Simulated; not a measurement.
A 12-atom cell of Ba3MgF8 built on the fluorite structure (relaxed group Cmmm): a band-structure calculation (PBE). The geometry is the r2SCAN minimum.

```yaml
crystal:
  lattice:
    - [4.0448402371, -5.8966301269, 0.0]
    - [4.0448402371, 5.8966301269, 0.0]
    - [0.0, 0.0, 4.3520780009]
  atoms:
    - { symbol: Mg, position: [0.0, 0.0, 0.0] }
    - { symbol: F, position: [0.3812919975, 0.6187080025, 0.5] }
    - { symbol: F, position: [0.1107833005, 0.8892166995, 0.5] }
    - { symbol: Ba, position: [0.5, 0.0, 0.5] }
    - { symbol: F, position: [0.9060447802, 0.6788505667, 0.0] }
    - { symbol: F, position: [0.6788505667, 0.9060447802, 0.0] }
    - { symbol: Ba, position: [0.0, 0.5, 0.5] }
    - { symbol: F, position: [0.3211494333, 0.0939552198, 0.0] }
    - { symbol: F, position: [0.0939552198, 0.3211494333, 0.0] }
    - { symbol: Ba, position: [0.5, 0.5, 0.0] }
    - { symbol: F, position: [0.8892166995, 0.1107833005, 0.5] }
    - { symbol: F, position: [0.6187080025, 0.3812919975, 0.5] }
kpoints:
  mp_grid: { grid: [4, 4, 6] }
  band_path:
    path:
      - [[0.0, 0.0, 0.0], [-0.5, 0.5, 2.167379846161e-34], [-0.3676345728364, 0.6323654271636, 3.409061606807e-19]]
      - [[0.3676345728364, 0.3676345728364, 9.468400733094e-19], [0.0, 0.0, 0.0], [8.601277359479e-35, 7.221214334318e-35, 0.5], [0.3676345728364, 0.3676345728364, 0.5]]
      - [[-0.3676345728364, 0.6323654271636, 0.5], [-0.5, 0.5, 0.5], [-0.5, 0.5, 2.167379846161e-34]]
      - [[0.0, 0.0, 0.0], [2.571473701547e-17, 0.5, 6.438731169951e-19], [2.626990499767e-17, 0.5, 0.5], [8.601277359479e-35, 7.221214334318e-35, 0.5], [-0.5, 0.5, 0.5]]
    npoints: 10
hamiltonian:
  xc: pbe
scf:
  occupations: { method: fermi_dirac, width: 0.02 }
  n_extra_bands: 7
output:
  forces: true
  stress: true
  eigenvalues: true
```

In the abridged output below, numbers in square brackets stand for lines, or ends of lines, that were taken out.
```
Functional definition: PBE
Crystal: 12 atoms, lattice volume = 207.602 Å³
[1]
Bands: 55, of which v1, the nominal top of the filled ones, is band 48 counted from 1 (47 counted from 0)
Symmetry: 8 space group operations
Space group: Cmmm (ITA 65)
k-points: 28 of 96
SCF 1 converged in 7 iterations: F = -26260.925807 eV  dr2 = 2.16e-8
NSCF: frozen V_eff on 114 k-points
SCF converged after 7 iterations
Free energy (F): -26260.925807 eV
[2]
--- Per-component energies (eV) ---
  E_band       = -683.398180
  E_kinetic    = 2245.275539
  E_local      = -7541.129428
  E_nonlocal   = 852.761363
  E_hartree    = 2849.681938
  E_xc         = -1180.748833
  E_vxc        = -1274.017047
  E_paw        = -17574.756602
  E_vpaw       = -665.671473
  E_ewald      = -5912.026236
--- Forces (eV/Å), atoms counted from 1 ---
  atom   1  Mg      0.00000      0.00000      0.00000
  atom   2  F       0.00000      0.02486      0.00000
  atom   3  F       0.00000    -0.04825      0.00000
  atom   4  Ba      0.00000      0.00000      0.00000
  atom   5  F     -0.06195    -0.05445      0.00000
  atom   6  F     -0.06195      0.05445      0.00000
  atom   7  Ba      0.00000      0.00000      0.00000
  atom   8  F       0.06195    -0.05445      0.00000
  atom   9  F       0.06195      0.05445      0.00000
  atom  10  Ba      0.00000      0.00000      0.00000
  atom  11  F       0.00000      0.04825      0.00000
  atom  12  F       0.00000    -0.02486      0.00000
--- Stress (GPa, compression-positive) ---
[3]
--- Band table (eV; the first three rows and the last of 28) ---
[4]
```

The rows of the band table are 0: (0, 0, 0) = Γ, 1: (0, 0, 1/6), 2: (0, 0, 1/3), 27: (-1/2, -1/2, -1/2) = T.

**Question.** Give the withheld lines. They hold the Fermi energy and the band table, the stress, cutoff and plane waves at Γ.

**Answer.**
```
[1]
Basis set: ecut = 420 eV, 4057 PW (Γ)
[2]
Fermi energy:    6.994783 eV
[3]
        1.846692       0.000000       0.000000
        0.000000       1.885088       0.000000
        0.000000       0.000000       1.877662
  P = ⅓ Tr σ = 1.8698 GPa (18.698 kbar)
[4]
  k-point 0: bands = […, 3.2274, 3.4952, 3.8254, 3.9639, 3.9746, 4.3484, 9.5824, 10.9173, 12.0471, 12.2385, …]
  k-point 1: bands = […, 3.2179, 3.6568, 3.7394, 3.9574, 3.9833, 4.3570, 9.9507, 11.1000, 11.4053, 11.8393, …]
  k-point 2: bands = […, 3.1783, 3.6766, 3.7792, 3.9582, 3.9626, 4.3749, 10.6672, 10.7001, 11.5654, 11.6176, …]
  k-point 27: bands = […, 3.4149, 3.5975, 3.6420, 3.8101, 3.9718, 4.1757, 9.8392, 11.2298, 11.7835, 12.2468, …]
```
Only the leading digits can be foreseen; the rest is this run's record.

The PBE gap is indirect, 5.20 eV (Z to Γ), below the direct gap of 5.23 eV at Γ. With the atoms held, the mean pressure is +1.87 GPa (compression positive). The largest force is 0.08 eV/Å.

Wall time 19 s on 1 × NVIDIA H100 80GB HBM3 with 2 threads of AMD EPYC 7R13 Processor (Zen 3), with other jobs on the host, load about 1.9 per core; peak host memory 1.2 GiB.

Values at 0 K without nuclear motion; spin polarisation is off, and the phase may be a hypothetical one.

The runs are scalar-relativistic, without spin-orbit coupling.
